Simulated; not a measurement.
Theory: DFT PBE, scalar-relativistic, plane waves, PAW. All cells share a 420 eV cutoff and Γ-centred k meshes spaced at most about 0.3 Å⁻¹ (about 0.25 or finer for metals, 2π included). Spin is collinear.

Each guess is relaxed in cell and atoms at zero pressure, on a coarse mesh first where it starts far from rest and then on a converged one. The steps can't lower the symmetry of the start, but it can rise. Energies are static (0 K, no zero-point motion).

Two unrelaxed guesses for Co2W3:

A. (collinear spin from parallel moments)

```
CELL_PARAMETERS angstrom
0.00000 2.17654 10.88272
1.53905 0.00000 10.88272
1.53905 2.17654 0.00000
ATOMIC_POSITIONS crystal
Co 0.70000 0.70000 0.30000
Co 0.30000 0.30000 0.70000
W 0.90000 0.90000 0.10000
W 0.50000 0.50000 0.50000
W 0.10000 0.10000 0.90000
```

B. (collinear spin from parallel moments)

```
CELL_PARAMETERS angstrom
2.73189 0.00000 0.00000
-1.36595 2.36589 0.00000
0.00000 0.00000 22.56104
ATOMIC_POSITIONS crystal
Co 0.66667 0.33333 0.90000
Co 0.66667 0.33333 0.10000
Co 0.66667 0.33333 0.30000
Co 0.66667 0.33333 0.70000
W 0.33333 0.66667 0.80000
W 0.33333 0.66667 0.00000
W 0.33333 0.66667 0.20000
W 0.33333 0.66667 0.40000
W 0.33333 0.66667 0.60000
W 0.66667 0.33333 0.50000
```

Question: Do they relax into the same structure? If not, which is lower?

Answer: No. A ends lower, by 128 meV/atom. A: Fmmm at 14.6 Å³/atom → Fmmm at 14.1 Å³/atom; B: P-6m2 at 14.6 Å³/atom → P-6m2 at 14.1 Å³/atom. Counting all near atoms (those within 1.25 times the shortest distance at each site; a plus sign parts nearer from farther groups; a slash parts the counts of unlike sites), the end of A has Co 12, W 12/8+6 and the end of B has Co 12, W 12. End of A. Conventional cell: a = 3.300 Å, b = 4.215 Å, c = 20.309 Å. Co has 2 Co at 2.35 Å, 2 W at 2.56 Å, 6 Co at 2.68–2.69 Å and 2 W at 2.87 Å; around W on a site of symmetry mm2 lie 2 Co at 2.56 Å, 6 W at 2.68–2.82 Å, 2 Co at 2.87 Å, 2 W at 3.11 Å and 2 W at 3.30 Å; W on a site of symmetry mmm is surrounded by 8 W at 2.68–2.82 Å, 4 W at 3.11 Å and 2 W at 3.30 Å. End of B. Conventional cell: a = 2.738 Å, c = 21.773 Å. Co on its first site has 6 W at 2.63 Å and 6 Co at 2.74 Å; Co on its second site has 6 W at 2.63 Å and 6 Co at 2.74 Å; W on a site of symmetry 3m is surrounded by 6 Co at 2.63 Å and 6 W at 2.74 Å; 3 more sites not described.

Ends held by symmetry can be saddle points. Neither end is the lowest form computed: that has Co and W ordered on fcc sites, space group I4/mmm (No. 139) and lies 83 meV/atom below the better end. Even the lowest of the cells shown lies +0.16 eV/atom against the elements. These runs have no spin–orbit coupling, which can matter for W. The magnetic state reached may not be the lowest. Some structure types and database cells were kept out of the candidates from the start, so a known form may be missing.
